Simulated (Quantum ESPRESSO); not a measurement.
# ZnS (F-43m): phonons by linear response

How does ZnS (F-43m) vibrate, and is this structure a minimum?

Main program and level: Quantum ESPRESSO 7.5; DFT LDA, scalar-relativistic, plane waves, PseudoDojo norm-conserving pseudopotentials.

The database entry behind the starting cell differs from later determinations by our own check (about 0.1 % short), so it need not match the best structure at ambient conditions.

## 1. The starting structure

Symmetry: F-43m, No. 216, cubic system. The conventional cell has a = 5.404 Å, b = 5.404 Å, c = 5.404 Å, α = 90.00°, β = 90.00°, γ = 90.00°. Nearest to Zn lie 4 S at 2.34 Å. Nearest to S lie 4 Zn at 2.34 Å. Farther neighbours and most contacts between anions are not listed.

## 2. A probe with smearing

A cheap run with smearing and empty bands tells whether the crystal has a gap, which decides between fixed occupations and smearing later on.

Contents of probe.in:

```
 &control
    calculation='scf',
    prefix='x',
    outdir='./tmp',
    pseudo_dir='./pseudo',
    tprnfor=.true.,
    tstress=.true.,
    verbosity='high',
 /
 &system
    ibrav=2,
    celldm(1)=10.21207998,
    nat=2,
    ntyp=2,
    ecutwfc=92.0,
    occupations='smearing',
    smearing='gaussian',
    degauss=0.01,
 /
 &electrons
    conv_thr=1.0d-07,
    mixing_beta=0.7,
    electron_maxstep=100,
 /
ATOMIC_SPECIES
 Zn     65.3800  Zn.upf
 S      32.0600  S.upf
ATOMIC_POSITIONS crystal
 Zn     0.250000000   0.250000000   0.250000000
 S      0.000000000   0.000000000   0.000000000
K_POINTS automatic
 6 6 6 0 0 0
```

The run is started by

```bash
> OMP_NUM_THREADS=1 mpirun -n 4 pw.x -nk 4 -in probe.in > probe.out
```

Log:

```text
[banners, grids, parts of the stress and lines that vanish by symmetry left out]
Program PWSCF v.7.5
     bravais-lattice index     =            2
     lattice parameter (alat)  =      10.2121  a.u.
[...]
kinetic-energy cutoff     =      92.0000  Ry
     charge density cutoff     =     368.0000  Ry
     scf convergence threshold =      1.0E-07
[...]
Exchange-correlation= SLA  PW   NOGX NOGC
                           (   1   4   0   0   0   0   0)
[...]
24 Sym. Ops. (no inversion) found
[...]
(     0          1          0      )
                  (     0          0          1      )
[...]
(  0.0000000  1.0000000  0.0000000 )
                  (  0.0000000  0.0000000  1.0000000 )
[...]
(     1          0         -1      )
                  (     0          0         -1      )
[...]
(  0.0000000  1.0000000  0.0000000 )
[...]
(    -1          0          1      )
                  (    -1          0          0      )
[...]
(  0.0000000  0.0000000  1.0000000 )
                  (  0.0000000 -1.0000000  0.0000000 )
[...]
number of k points=    16  Gaussian smearing, width (Ry)=  0.0100
[...]
End of self-consistent calculation
[...]
the Fermi energy is     8.2189 ev
!    total energy              =    -440.07798021 Ry
[...]
convergence has been achieved in   7 iterations
[...]
atom    1 type  1   force =    -0.00000000    0.00000000   -0.00000000
     atom    2 type  2   force =     0.00000000    0.00000000    0.00000000
[...]
Total force =     0.000000     Total SCF correction =     0.000000
[...]
total   stress  (Ry/bohr**3)                   (kbar)     P=      -43.88
[...]
XML data file, charge density, pseudopotentials, collected wavefunctions

   JOB DONE.
```

Elapsed: 4.6 s, on 4 MPI ranks of Intel Xeon Platinum 8375C at 2.90GHz (Ice Lake), shared host.

This step gave:

* volume per atom: 19.73 Å³
* pressure: -4.388 GPa
* gap on the k-mesh: 1.857 eV

A gap of 1.9 eV opens on this mesh, so the crystal is taken as an insulator; the start stands at -4.4 GPa.

## 3. Relaxation

The relaxation runs at a cutoff a fifth above that of the response, since stress converges more slowly with the basis than frequencies do. Forces and stress are brought to rest with tight thresholds.

Contents of relax.in:

```
 &control
    calculation='vc-relax',
    prefix='x',
    outdir='./tmp',
    pseudo_dir='./pseudo',
    tprnfor=.true.,
    tstress=.true.,
    forc_conv_thr=2.0d-05,
    etot_conv_thr=1.0d-07,
    nstep=40,
 /
 &system
    ibrav=2,
    celldm(1)=10.21207998,
    nat=2,
    ntyp=2,
    ecutwfc=110,
    occupations='fixed',
    nbnd=15,
 /
 &electrons
    conv_thr=1.0d-11,
    mixing_beta=0.7,
    electron_maxstep=100,
 /
 &ions
 /
 &cell
    press_conv_thr=0.2,
 /
ATOMIC_SPECIES
 Zn     65.3800  Zn.upf
 S      32.0600  S.upf
ATOMIC_POSITIONS crystal
 Zn     0.250000000   0.250000000   0.250000000
 S      0.000000000   0.000000000   0.000000000
K_POINTS automatic
 10 10 10 0 0 0
```

The run is started by

```bash
> OMP_NUM_THREADS=1 mpirun -n 4 pw.x -nk 4 -in relax.in > relax.out
```

Log:

```text
[banners, grids, parts of the stress and lines that vanish by symmetry left out]
[banner, memory and clock lines left out]
Program PWSCF v.7.5

[...]
kinetic-energy cutoff     =     110.0000  Ry
     charge density cutoff     =     440.0000  Ry
     scf convergence threshold =      1.0E-11
[...]
energy convergence thresh.=      1.0E-07
     force convergence thresh. =      2.0E-05
     press convergence thresh. =      2.0E-01
     Exchange-correlation= SLA  PW   NOGX NOGC
                           (   1   4   0   0   0   0   0)
[...]
24 Sym. Ops. (no inversion) found
[...]
number of k points=    47
[...]
End of self-consistent calculation
[...]
highest occupied, lowest unoccupied level (ev):     7.0309    8.8893
!    total energy              =    -440.07827076 Ry
[...]
convergence has been achieved in  10 iterations
[...]
atom    1 type  1   force =     0.00000000    0.00000000    0.00000000
     atom    2 type  2   force =     0.00000000    0.00000000    0.00000000
     Total force =     0.000000     Total SCF correction =     0.000000
[...]
total   stress  (Ry/bohr**3)                   (kbar)     P=      -44.49
[...]
number of bfgs steps    =   0
[...]
CELL_PARAMETERS (alat= 10.21207998)
[...]
ATOMIC_POSITIONS (crystal)
Zn               0.2500000000        0.2500000000        0.2500000000
S                0.0000000000        0.0000000000        0.0000000000
[...]
New effective cutoffs (rho, wfc):  445.84  111.68
[...]
End of self-consistent calculation
[...]
highest occupied, lowest unoccupied level (ev):     7.3657    9.3240
!    total energy              =    -440.07977388 Ry
[...]
convergence has been achieved in   8 iterations
[...]
atom    1 type  1   force =     0.00000000    0.00000000   -0.00000000
     atom    2 type  2   force =     0.00000000    0.00000000    0.00000000
     Total force =     0.000000     Total SCF correction =     0.000000
[...]
total   stress  (Ry/bohr**3)                   (kbar)     P=      -28.95
[...]
number of bfgs steps    =   1
[...]
CELL_PARAMETERS (alat= 10.21207998)
[...]
ATOMIC_POSITIONS (crystal)
Zn               0.2500000000        0.2500000000        0.2500000000
S                0.0000000000        0.0000000000        0.0000000000
[...]
New effective cutoffs (rho, wfc):  456.21  114.27
[...]
End of self-consistent calculation
[...]
highest occupied, lowest unoccupied level (ev):     7.8894   10.0015
!    total energy              =    -440.08073034 Ry
[...]
convergence has been achieved in   8 iterations
[...]
atom    1 type  1   force =    -0.00000000   -0.00000000   -0.00000000
     atom    2 type  2   force =     0.00000000    0.00000000    0.00000000
     Total force =     0.000000     Total SCF correction =     0.000000
[...]
total   stress  (Ry/bohr**3)                   (kbar)     P=       -2.09
[...]
number of bfgs steps    =   2
[...]
CELL_PARAMETERS (alat= 10.21207998)
[...]
ATOMIC_POSITIONS (crystal)
[...]
New effective cutoffs (rho, wfc):  457.01  114.47
[...]
End of self-consistent calculation
[...]
highest occupied, lowest unoccupied level (ev):     7.9304   10.0543
!    total energy              =    -440.08073476 Ry
[...]
convergence has been achieved in   8 iterations
[...]
atom    1 type  1   force =     0.00000000    0.00000000   -0.00000000
     atom    2 type  2   force =    -0.00000000   -0.00000000    0.00000000
     Total force =     0.000000     Total SCF correction =     0.000000
[...]
total   stress  (Ry/bohr**3)                   (kbar)     P=        0.14
[...]
number of bfgs steps    =   3
[...]
CELL_PARAMETERS (alat= 10.21207998)
[...]
ATOMIC_POSITIONS (crystal)
[...]
New effective cutoffs (rho, wfc):  456.96  114.46
[...]
End of self-consistent calculation
[...]
highest occupied, lowest unoccupied level (ev):     7.9278   10.0510
!    total energy              =    -440.08073478 Ry
[...]
convergence has been achieved in   5 iterations
[...]
atom    1 type  1   force =     0.00000000    0.00000000    0.00000000
     atom    2 type  2   force =     0.00000000   -0.00000000   -0.00000000
     Total force =     0.000000     Total SCF correction =     0.000000
[...]
total   stress  (Ry/bohr**3)                   (kbar)     P=       -0.00
[...]
bfgs converged in   5 scf cycles and   4 bfgs steps
[...]
End of BFGS Geometry Optimization
     Final enthalpy           =    -440.0807347762 Ry
     File ./tmp/x.bfgs deleted, as requested
[...]
CELL_PARAMETERS (alat= 10.21207998)
[...]
ATOMIC_POSITIONS (crystal)
Zn               0.2500000000        0.2500000000        0.2500000000
S                0.0000000000        0.0000000000       -0.0000000000
[...]
Final scf calculation at the relaxed structure.
[...]
kinetic-energy cutoff     =     110.0000  Ry
     charge density cutoff     =     440.0000  Ry
     scf convergence threshold =      1.0E-13
[...]
press convergence thresh. =      2.0E-01
     Exchange-correlation= SLA  PW   NOGX NOGC
                           (   1   4   0   0   0   0   0)
[...]
24 Sym. Ops. (no inversion) found
[...]
number of k points=    47
[...]
c_bands:  1 eigenvalues not converged
[...]
End of self-consistent calculation
[...]
highest occupied, lowest unoccupied level (ev):     7.9278   10.0510
!    total energy              =    -440.08073115 Ry
[...]
convergence has been achieved in  12 iterations
[...]
atom    1 type  1   force =    -0.00000000    0.00000000    0.00000000
     atom    2 type  2   force =     0.00000000    0.00000000    0.00000000
     Total force =     0.000000     Total SCF correction =     0.000000
[...]
total   stress  (Ry/bohr**3)                   (kbar)     P=       -0.00
[...]
XML data file, charge density, pseudopotentials, collected wavefunctions
```

Run time: 72 s. Hardware: 4 MPI ranks; 4.8 min of CPU time.

Relaxation path:

| step | energy less that of the first step (eV) | largest force (eV/Å) | pressure (GPa) | volume (Å³) |
| --- | --- | --- | --- | --- |
| 1 | 0.0000 | 0.0000 | -4.45 | 39.45 |
| 2 | -0.0205 | 0.0000 | -2.90 | 38.57 |
| 3 | -0.0335 | 0.0000 | -0.21 | 37.26 |
| 4 | -0.0335 | 0.0000 | 0.01 | 37.16 |
| 5 | -0.0335 | 0.0000 | 0.00 | 37.17 |
| 6 | -0.0335 | 0.0000 | 0.00 | 37.17 |

| conventional cell, symmetrised | before | after | change |
| --- | --- | --- | --- |
| a (Å) | 5.404 | 5.297 | -2.0 % |
| b (Å) | 5.404 | 5.297 | -2.0 % |
| c (Å) | 5.404 | 5.297 | -2.0 % |
| volume (Å³/atom) | 19.73 | 18.58 | -5.8 % |

Final coordinates:

```cif
data_structure
_symmetry_space_group_name_H-M 'P 1'
_symmetry_Int_Tables_number 1
_cell_length_a 3.7459
_cell_length_b 3.7459
_cell_length_c 3.7459
_cell_angle_alpha 60.000
_cell_angle_beta 60.000
_cell_angle_gamma 60.000
_cell_volume 37.17
loop_
_atom_site_label
_atom_site_type_symbol
_atom_site_fract_x
_atom_site_fract_y
_atom_site_fract_z
_atom_site_occupancy
Zn1 Zn 0.25000 0.25000 0.25000 1
S2 S 0.00000 0.00000 0.00000 1
```

The last row of the table of steps is pw.x's closing run on a basis chosen anew for the final cell, so its energy can jump.

This step gave:

- volume per atom: 18.58 Å³
- pressure: 0 GPa
- gap on the k-mesh: 2.123 eV

The volume changes by -5.8 % from the cell with which this run began.

## 4. Self-consistent run for the response

Perturbation theory inherits every error of the wavefunctions, so the threshold is set near the limit of the arithmetic. With a gap, occupations are fixed, which also allows the response to an electric field.

Contents of scf.in:

```
 &control
    calculation='scf',
    prefix='x',
    outdir='./tmp',
    pseudo_dir='./pseudo',
    tprnfor=.true.,
    tstress=.true.,
 /
 &system
    ibrav=2,
    celldm(1)=10.01078902,
    nat=2,
    ntyp=2,
    ecutwfc=92.0,
    occupations='fixed',
    nbnd=15,
 /
 &electrons
    conv_thr=1.0d-12,
    mixing_beta=0.7,
    electron_maxstep=100,
 /
ATOMIC_SPECIES
 Zn     65.3800  Zn.upf
 S      32.0600  S.upf
ATOMIC_POSITIONS crystal
 Zn     0.250000000   0.250000000   0.250000000
 S      0.000000000   0.000000000   0.000000000
K_POINTS automatic
 10 10 10 0 0 0
```

The run is started by

```bash
> OMP_NUM_THREADS=1 mpirun -n 4 pw.x -nk 4 -in scf.in > scf.out
```

Log:

```text
[banners, grids, parts of the stress and lines that vanish by symmetry left out]
[banner, memory and clock lines left out]
Program PWSCF v.7.5

[...]
kinetic-energy cutoff     =      92.0000  Ry
     charge density cutoff     =     368.0000  Ry
     scf convergence threshold =      1.0E-12
[...]
Exchange-correlation= SLA  PW   NOGX NOGC
                           (   1   4   0   0   0   0   0)
[...]
24 Sym. Ops. (no inversion) found
[...]
number of k points=    47
[...]
End of self-consistent calculation
[...]
highest occupied, lowest unoccupied level (ev):     7.9278   10.0510
!    total energy              =    -440.08071919 Ry
[...]
convergence has been achieved in  10 iterations
[...]
atom    1 type  1   force =     0.00000000    0.00000000    0.00000000
     atom    2 type  2   force =     0.00000000   -0.00000000    0.00000000
     Total force =     0.000000     Total SCF correction =     0.000000
[...]
total   stress  (Ry/bohr**3)                   (kbar)     P=       -0.01
[...]
XML data file, charge density, pseudopotentials, collected wavefunctions
```

Wall time 12 s (4 MPI ranks).

Numbers from this step:

| Item | Value |
| --- | --- |
| pressure | -0.001 GPa |

The cell stands at -0.001 GPa, close enough for phonons.

(Part 1 of 5 ends here.)

[Host names and launcher messages were left out of these logs when they were recorded.]

[Logs are printed without paths, hosts, clocks, repeated set-up lines and the standing remarks that a program may print on its own settings, such as how far it seeks lower states.]

[Hosts, paths, dates, database ids (printed as entryN), source tags and the programs' standing remarks are cut or masked in the printed files.]
